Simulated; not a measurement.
Theory: DFT PBE, scalar-relativistic, plane waves, PAW. All cells share a 420 eV cutoff and Γ-centred k meshes spaced at most about 0.3 Å⁻¹ (about 0.25 or finer for metals, 2π included). No spin polarisation in the final relaxations.

All energies are static (0 K, no zero-point motion).

Two relaxed structures of Ga₂SeS₂:

A.

Space group I4/mmm (No. 139). a = 3.713 Å, b = 3.713 Å, c = 15.368 Å, α = 90.00°, β = 90.00°, γ = 90.00°
```json
{"atom": "Ga", "site": "4e", "symmetry": "4mm", "x": "0.0000", "y": "0.0000", "z": "0.1566"}
{"atom": "Se", "site": "2b", "symmetry": "4/mmm", "x": "0.5000", "y": "0.5000", "z": "0.0000"}
{"atom": "S", "site": "4e", "symmetry": "4mm", "x": "0.5000", "y": "0.5000", "z": "0.1634"}
```

B.

Space group P4/mmm (No. 123). a = 3.642 Å, b = 3.642 Å, c = 7.480 Å, α = 90.00°, β = 90.00°, γ = 90.00°
```json
{"atom": "Ga", "site": "2h", "symmetry": "4mm", "x": "0.5000", "y": "0.5000", "z": "0.8032"}
{"atom": "Se", "site": "1a", "symmetry": "4/mmm", "x": "0.0000", "y": "0.0000", "z": "0.0000"}
{"atom": "S", "site": "2e", "symmetry": "mmm.", "x": "0.5000", "y": "0.0000", "z": "0.5000"}
```

Problem. Which is lower in energy, and by how much?

Solution. A is lower, by 97 meV/atom. A has space group I4/mmm (No. 139), 21.2 Å³/atom and no gap on its mesh; B has space group P4/mmm (No. 123), 19.8 Å³/atom and no gap. Counting S or Se atoms around Ga (for each partner element, those within 1.25 times its shortest distance or 1.15 times the sum of covalent radii, where it is the nearest in units of that sum or under 1.3; the shortest distance is added where it exceeds 1.18 times the sum of covalent radii), A has Ga 5 and B has Ga 8 from 2.9 Å. The lower one is the more open, so pressure narrows the difference. In A, Ga is surrounded by 5 S at 2.63–2.77 Å; around Se lie 2 S at 2.51 Å; around S lie 1 Se at 2.51 Å and 5 Ga at 2.63–2.77 Å. In B, Ga is surrounded by 4 S at 2.91 Å, 1 Ga at 2.94 Å, 4 Se at 2.97 Å and 4 Ga at 3.64 Å; Se is surrounded by 8 Ga at 2.97 Å; S has 4 S at 2.58 Å and 4 Ga at 2.91 Å. Both come from invented guesses. A third cell relaxed alike, in P-3m1, lies 0.46 eV/atom below the lower of the two.

A magnetic state wasn't ruled out in cells without spin, among them I4/mmm. Cells relaxed within their symmetry can be saddle points.

Time and hardware: 3 of the runs behind this (PBE cell relaxation; inputs of 5 atoms) took 3.1 to 13 min of wall time each, on one thread of Intel Xeon at 2.5 GHz (Skylake/Cascade Lake). Launch command: `dft run input.yaml --threads 1 --pin off --max-ram 2560MiB --backend cpu --events-out ev --progress --plain --runs-dir out`. The hosts were shared with other jobs. The program was a development build.
